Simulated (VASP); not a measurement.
Runs of VASP 6.6.1 on SiGe. The structure is trigonal, space group R-3m (No. 166). Conventional cell: a = 3.921 Å, b = 3.921 Å, c = 19.207 Å, α = 90.00°, β = 90.00°, γ = 120.00°. Ge (site symmetry 3m) has 1 Si at 2.40 Å and 3 Ge at 2.40 Å as nearest neighbours. Si (site symmetry 3m) is surrounded by 1 Ge at 2.40 Å and 3 Si at 2.40 Å. The cell comes from a database or a generator and needn't be the stable form of this composition.

```csv
task,level,potentials or basis,cell,k mesh,cutoff (eV),gap on the mesh (eV),pressure (GPa),relaxed volume (Å³/atom)
relaxation of cell and atoms,PBE,"VASP PAW PBE potentials, release 64 (Ge_d, Si)",relaxed,12 × 12 × 12,600,(c),0.0,21.98
relaxation of cell and atoms,PBEsol,"VASP PAW PBE potentials, release 64 (Ge_d, Si)",relaxed,6 × 6 × 4,600,0.45,0.0,21.31
single point,PBEsol,"VASP PAW PBE potentials, release 64 (Ge_d, Si)",as given,12 × 12 × 12,520,0.44,0.2,-
relaxation of cell and atoms,PBEsol,"VASP PAW PBE potentials, release 64 (Ge, Si)",relaxed,12 × 12 × 12,580,(a),0.0,(d)
relaxation of cell and atoms,LDA,"VASP PAW LDA potentials, release 64 (Ge_d, Si)",relaxed,12 × 12 × 12,600,0.31,0.0,20.87
relaxation of cell and atoms,PBEsol,"VASP PAW PBE potentials, release 64 (Ge_d, Si)",relaxed,12 × 12 × 12,600,0.33,0.0,21.32
relaxation of cell and atoms,PBE+D3(BJ),"VASP PAW PBE potentials, release 64 (Ge_d, Si)",relaxed,12 × 12 × 12,600,0.41,0.0,(b)
```

Alike in all rows: no spin polarisation; smearing gaussian 0.02 eV.

Task: Estimate the missing entries.

Result: (a) 0.32; (b) 21.36; (c) 0.39; (d) 21.50.

Caveats: the PAW data sets were made with another functional, which shifts forces and pressure a little (some runs).

A k mesh can miss the band edges, and the runs leave out spin-orbit coupling on Ge.

The runs don't all hold the same shells in valence.

Wall-clock times with 4 atoms in the input: PBEsol single point, 4.9 min; PBEsol cell relaxation (3 runs), 4.2 to 17 min each; LDA cell relaxation, 16 min; PBE+D3(BJ) cell relaxation, 18 min; PBE cell relaxation, 25 min. They ran on one MPI rank of Intel Xeon Platinum 8488C (Sapphire Rapids). Launch command: `mpirun -np 1 vasp_std > vasp.out`. Each time covers all that its run computed. The hosts were shared with other jobs.
